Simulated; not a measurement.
Calculated with an electronic-structure code: Cd3Ge, single run

Run with:

```bash
dft run input.yaml --threads 1 --pin off --max-ram 2560MiB --backend cpu --events-out ev --progress --plain --runs-dir out
```

The input file (plane waves):

```yaml
crystal:
  lattice:
    - [4.488057, 0.0, 0.0]
    - [0.0, 4.488057, 0.0]
    - [0.0, 0.0, 4.488057]
  atoms:
    - { symbol: Ge, position: [0.0, 0.0, 0.0] }
    - { symbol: Cd, position: [0.0, 0.5, 0.5] }
    - { symbol: Cd, position: [0.5, 0.0, 0.5] }
    - { symbol: Cd, position: [0.5, 0.5, 0.0] }
  symmetry: { tolerance: 0.0003 }
kpoints:
  mp_grid: { grid: [4, 4, 4], shift: [0, 0, 0] }
magnetization:
  spin_polarized: false
scf:
  occupations: { method: fermi_dirac }
hamiltonian:
  pseudopotentials: { kind: paw, source: jth }
  xc: r2scan
basis:
  ecutwfc: 500
output:
  forces: true
  stress: true
  eigenvalues: true
```

Origin of the cell: a known structure type with other elements, at an estimated volume, so it need not be a known compound.

Output:

```
Error: no pseudopotential record for Cd at <dir> Nothing was run.
  By this build's list the table `kind: paw`, `source: jth` of `hamiltonian.pseudopotentials` has no Cd in this build's library.
Fix: take Cd from another table that serves this run, or name a record of your own for Cd alone.
  `kind`, and `accuracy` or `source` (`level` with this project's own files alone, `core` of norm-conserving files with no table named), under `hamiltonian.pseudopotentials` apply to every element of the deck. For PBE this build's library has files of Cd, which may not all serve this run, under
    kind: paw      source: dft, or accuracy: standard or stringent (the limits of `source: dft`: that key's Limitations)
    kind: nc       source: dft or spms, or accuracy: standard or stringent
  To change Cd alone, name a record of the deck's `kind` under `hamiltonian.pseudopotentials.paw`, as `Cd: <path>` (`python -m dft.pseudopotential add <file.upf> <file.paw>` makes one from a UPF file).
  `python` is the interpreter of the environment that holds the engine's wheel, or a checkout's `.venv/bin/python`.
```

The program refused the input.

Caveats: the k mesh is coarse if the cell is a metal.

Run time: the run behind this (4 atoms in its input) lasted 0.04 s of wall time on one thread of Arm Neoverse V1, with a peak memory of 0.065 GiB. The host was shared with other jobs. The program was a development build.
